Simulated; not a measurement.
Method: DFT PBE, scalar-relativistic, plane waves, PAW. All cells share a 420 eV cutoff and Γ-centred k meshes spaced at most about 0.3 Å⁻¹ (about 0.25 or finer for metals, 2π included). No spin polarisation.

Temperature and zero-point effects are left out.

Question: Which of these relaxed structures of LiGe₄N₃ is the lowest in energy?
A. Space group Pm (No. 6), monoclinic, a = 5.093 Å, b = 3.089 Å, c = 7.666 Å, β = 103.2°. Li has 1 N at 2.22 Å; around Ge on its first site lie 2 N at 2.05 Å; Ge on its second site is surrounded by 4 N at 1.87–1.92 Å; around N on its first site lie 1 Ge at 1.92 Å and 3 Ge at 2.09–2.10 Å; 4 more sites not described.
B. Space group R-3m (No. 166), trigonal, a = 3.057 Å, c = 38.564 Å. Around Li lie 6 N at 2.30 Å; around Ge on its first site lie 3 N at 2.00 Å; Ge on its second site has 3 N at 2.23 Å; around N on a site of symmetry 3m lie 3 Ge at 2.00 Å and 3 Li at 2.30 Å; 1 more site not described.
C. Space group P-3m1 (No. 164), trigonal, a = 3.066 Å, c = 13.050 Å. Li has 6 N at 2.30 Å; around Ge on its first site lie 3 N at 2.00 Å; Ge on its second site is surrounded by 3 N at 2.23 Å; N on a site of symmetry 3m has 3 Ge at 2.00 Å and 3 Li at 2.30 Å; 1 more site not described.

Answer: A. The next of these, B, lies 63 meV/atom higher. Counting N atoms around Ge and Li (those within 1.25 times the shortest such distance or 1.15 times the sum of covalent radii; a slash parts the counts of unlike sites): A has Li 1, Ge 2/3/4; B has Li 6, Ge 3; C has Li 6, Ge 3. All come from invented guesses. Even the lowest of the cells shown lies +0.11 eV/atom against the elements.

The k mesh leaves some 4 meV/atom of noise in the energy of each metallic cell. Weakly bound directions are ill-defined at this level, which has no dispersion term (R-3m, P-3m1), and this can change margins and order among such cells. Cells relaxed within their symmetry can be saddle points. Some structure types and database cells were kept out of the candidates from the start, so a known form may be missing.
